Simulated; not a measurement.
Theory: DFT PBE, scalar-relativistic, plane waves, PAW, and for the lanthanide a 4f-in-core norm-conserving potential. Cutoff 660 eV, Γ-centred meshes of about 0.25 Å⁻¹ or finer for metals and 0.3 Å⁻¹ for insulators (2π included), Gaussian smearing. No spin polarisation.

These are static total energies at zero pressure.

Compare these two cells of CaNdAu₃, each relaxed at this level.

A.

Space group Cmmm (No. 65). a = 5.667 Å, b = 8.704 Å, c = 5.882 Å, α = 90.00°, β = 90.00°, γ = 90.00°
```
atom  site  symmetry       x       y       z
  Ca    2a       mmm  0.0000  0.0000  0.0000
  Nd    2c       mmm  0.5000  0.0000  0.5000
  Au    4j       m2m  0.5000  0.3394  0.5000
  Au    2b       mmm  0.5000  0.0000  0.0000
```

B.

Space group P4mm (No. 99). a = 4.332 Å, b = 4.332 Å, c = 7.225 Å, α = 90.00°, β = 90.00°, γ = 90.00°
| atom | site | symmetry | x | y | z |
| --- | --- | --- | --- | --- | --- |
| Ca | 1b | 4mm | 0.5000 | 0.5000 | 0.6089 |
| Nd | 1a | 4mm | 0.0000 | 0.0000 | 0.0083 |
| Au | 2c | 2mm. | 0.5000 | 0.0000 | 0.2953 |
| Au | 1a | 4mm | 0.0000 | 0.0000 | 0.5926 |

Question: Which is lower in energy, and by how much?

Answer: A is lower, by 20 meV/atom. A has space group Cmmm (No. 65), 29.0 Å³/atom and no gap on its mesh; B has space group P4mm (No. 99), 27.1 Å³/atom and no gap. Counting all near atoms (those within 1.25 times the shortest distance at each site; a plus sign parts nearer from farther groups; a slash parts the counts of unlike sites), A has Ca 2+4, Nd 8, Au 4/8 and B has Ca 8, Nd 5, Au 9/10. The lower one is the more open, so pressure narrows the difference. Both come from trial cells of a structure search, whose lowest cell (P6_3/mmc, 25.2 Å³/atom) lies 164 meV/atom below the lower of the two.

The k mesh leaves some 4 meV/atom of noise in the energy of each metallic cell. These runs have no spin–orbit coupling, which can matter for Au. Cells relaxed within their symmetry can be saddle points. Some types were kept out of the candidates beforehand, so the set may lack a known form.

The lanthanide is trivalent by construction, without f bands, f moments or other valences.

Timing: 3 of the runs behind this (PBE cell relaxation; inputs of 5 to 10 atoms) needed 65 s to 3.5 min of wall time each, on one thread of Intel Xeon 6975P-C (Granite Rapids). Launch command: `dft run input.yaml --threads 1 --pin off --max-ram 2816MiB --backend cpu --events-out ev --progress --plain --runs-dir out`. The hosts were shared with other jobs. The program was a development build.
